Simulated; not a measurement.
Method: DFT PBE, scalar-relativistic, plane waves, PAW. Settings: cutoff 420 eV, Γ-centred meshes spaced at most about 0.3 Å⁻¹, and about 0.25 Å⁻¹ or finer for metals (2π included), Gaussian smearing. No spin polarisation.

All energies are static (0 K, no zero-point motion).

**Question.** Which of these relaxed structures of GaBi₂Sb₃S is the lowest in energy?
A.

```cif
data_structure
_symmetry_space_group_name_H-M 'P3m1'
_symmetry_Int_Tables_number 156
_cell_length_a 4.7920
_cell_length_b 4.7920
_cell_length_c 11.5296
_cell_angle_alpha 90.000
_cell_angle_beta 90.000
_cell_angle_gamma 120.000
_cell_volume 229.29
loop_
_atom_site_label
_atom_site_type_symbol
_atom_site_symmetry_multiplicity
_atom_site_Wyckoff_symbol
_atom_site_fract_x
_atom_site_fract_y
_atom_site_fract_z
_atom_site_occupancy
Ga1 Ga 1 a 0.00000 0.00000 0.52414 1
Sb1 Sb 1 a 0.00000 0.00000 0.04783 1
Sb2 Sb 1 c 0.66667 0.33333 0.21930 1
Sb3 Sb 1 b 0.33333 0.66667 0.62588 1
Bi1 Bi 1 b 0.33333 0.66667 0.35097 1
Bi2 Bi 1 c 0.66667 0.33333 0.92745 1
S1 S 1 c 0.66667 0.33333 0.67299 1
```

B.

```cif
data_structure
_symmetry_space_group_name_H-M 'P4mm'
_symmetry_Int_Tables_number 99
_cell_length_a 4.3839
_cell_length_b 4.3839
_cell_length_c 11.2526
_cell_angle_alpha 90.000
_cell_angle_beta 90.000
_cell_angle_gamma 90.000
_cell_volume 216.26
loop_
_atom_site_label
_atom_site_type_symbol
_atom_site_symmetry_multiplicity
_atom_site_Wyckoff_symbol
_atom_site_fract_x
_atom_site_fract_y
_atom_site_fract_z
_atom_site_occupancy
Ga1 Ga 1 a 0.00000 0.00000 0.28821 1
Sb1 Sb 2 c 0.50000 0.00000 0.10854 1
Sb2 Sb 1 a 0.00000 0.00000 0.83214 1
Bi1 Bi 1 a 0.00000 0.00000 0.55314 1
Bi2 Bi 1 b 0.50000 0.50000 0.79190 1
S1 S 1 b 0.50000 0.50000 0.55411 1
```

C.

```cif
data_structure
_symmetry_space_group_name_H-M 'P-62m'
_symmetry_Int_Tables_number 189
_cell_length_a 6.4042
_cell_length_b 6.4042
_cell_length_c 5.3848
_cell_angle_alpha 90.000
_cell_angle_beta 90.000
_cell_angle_gamma 120.000
_cell_volume 191.26
loop_
_atom_site_label
_atom_site_type_symbol
_atom_site_symmetry_multiplicity
_atom_site_Wyckoff_symbol
_atom_site_fract_x
_atom_site_fract_y
_atom_site_fract_z
_atom_site_occupancy
Ga1 Ga 1 a 0.00000 0.00000 0.00000 1
Sb1 Sb 3 f 0.56693 0.00000 0.00000 1
Bi1 Bi 2 d 0.33333 0.66667 0.50000 1
S1 S 1 b 0.00000 0.00000 0.50000 1
```

**Answer.** B. The next of these, C, lies 35 meV/atom higher. Forms: B P4mm; C P-62m; A P3m1. Counting S or Sb atoms around Bi and Ga (for each partner element, those within 1.25 times its shortest distance or 1.15 times the sum of covalent radii, where it is the nearest in units of that sum or under 1.3; a slash parts the counts of unlike sites): B has Ga 4, Bi 5; C has Ga 5, Bi 6; A has Ga 3, Bi 4/5. All come from invented guesses. Even the lowest of the cells shown lies +0.11 eV/atom against the elements.

No dispersion correction is applied, so the spacing and binding between layers, chains or molecules are poorly described (P4mm), and this can change margins and order among such cells. These runs have no spin–orbit coupling, which can matter for Bi and Sb. Cells relaxed within their symmetry can be saddle points. Some candidate types were left out of the draw beforehand, so a known form may be missing.
